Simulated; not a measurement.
From the elastic tensor of PrO to moduli and sound speeds

All numbers below come from DFT PBE, scalar-relativistic, plane waves, PAW, and for the lanthanide a 4f-in-core norm-conserving potential. Settings: 660 eV plane-wave cutoff, Γ-centred 18×18×18 mesh, Fermi-Dirac smearing of 0.15 eV. No spin polarisation.

Space group Fm-3m (No. 225), cubic, a = 5.105 Å. Pr has 6 O at 2.55 Å; O is surrounded by 6 Pr at 2.55 Å.

The structure comes from a generated guess, relaxed at this level; another structure or a mixture of phases may lie lower. In a metal, frequencies and elastic constants depend on the k mesh and the smearing, soft modes and shear constants most.

Relaxed-ion constants (GPa, on the Cartesian axes of the calculation):
```
272.9  55.3  55.3   0.0   0.0   0.0
 55.3 272.9  55.3   0.0   0.0   0.0
 55.3  55.3 272.9   0.0   0.0   0.0
  0.0   0.0   0.0  46.6   0.0   0.0
  0.0   0.0   0.0   0.0  46.6   0.0
  0.0   0.0   0.0   0.0   0.0  46.6
```

Density 7.835 g/cm³; 2 atoms in 33.26 Å³.

With S = C⁻¹: B_V = (C11+C22+C33+2(C12+C13+C23))/9, G_V = (C11+C22+C33−C12−C13−C23+3(C44+C55+C66))/15, 1/B_R = S11+S22+S33+2(S12+S13+S23), 15/G_R = 4(S11+S22+S33−S12−S13−S23)+3(S44+S55+S66); Hill is their mean. Then v_l = √((B+4G/3)/ρ), v_t = √(G/ρ), v_m = [(2/v_t³+1/v_l³)/3]^(−1/3) and Θ = (ħ/k_B)·v_m·(6π²n/V)^(1/3) for n atoms in the volume V; E = 9BG/(3B+G), ν = (3B−2G)/(2(3B+G)) and A^U = 5G_V/G_R + B_V/B_R − 6.

* Bulk modulus, Voigt / Reuss / Hill: 127.9 / 127.9 / 127.9 GPa
* Shear modulus, Voigt / Reuss / Hill: 71.5 / 60.4 / 65.9 GPa
* Young's modulus: 169 GPa
* Poisson ratio: 0.280
* Pugh ratio B/G: 1.94 (over 1.75, the rule of thumb for ductile)
* Universal anisotropy index: 0.92
* Longitudinal and transverse sound speeds: 5248 and 2901 m/s
* Debye temperature from the mean sound speed: 377 K

The lanthanide is trivalent by construction, without f bands, f moments or other valences.

Timing: the PBE elastic-constant run behind this (2 atoms in its input) needed 8.7 min of wall time on one thread of Intel Xeon at 2.5 GHz (Skylake/Cascade Lake), with a peak memory of 0.93 GiB. The command was `dft run input.yaml --threads 1 --pin off --max-ram 2560MiB --backend cpu --events-out ev --progress --plain --runs-dir out`. The host was shared, so the time is rough. The program was a development build.
